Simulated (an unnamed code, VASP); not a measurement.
## Two plane-wave programs on MgTe

```xyz
2
Lattice="4.9888 0.0000 0.0000 -2.4944 4.3204 0.0000 0.0000 0.0000 28.0000" Properties=species:S:1:pos:R:3 pbc="T T T"
Mg    0.0000    2.8803   14.0009
Te    2.4944    1.4401   13.9991
```

Change from the starting cell: biaxial strain +0.070, atoms relaxed.

Alike in both runs: functional PBE; dispersion D3(BJ); k mesh 9 × 9 × 1; occupations gaussian, width 0.02 eV; no spin polarisation.

The unnamed code relaxed the structure, and its values are those at the end. VASP's run is a single point on that final structure, the one shown.

```csv
,VASP,unnamed code
version,VASP 6.6.1,unnamed code
potentials or method,"VASP PAW PBE potentials, release 64 (Mg, Te)","scalar-relativistic, plane waves, PAW"
plane-wave cutoff (eV),520,420
valence electrons in the cell,8,26
```

The unnamed code gave:

- gap on the k mesh at the Fermi level (eV): 1.46
- least direct gap on the mesh (eV): 2.07

Q: Estimate VASP's values.

A: gap on the k mesh at the Fermi level (eV): 1.45; least direct gap on the mesh (eV): 2.05.

The two sets of potentials don't hold the same shells in valence. The unnamed code warned: «stress_scf_threshold_loose».

Caveats: spin-orbit coupling is left out, which moves the levels of the heavy elements.
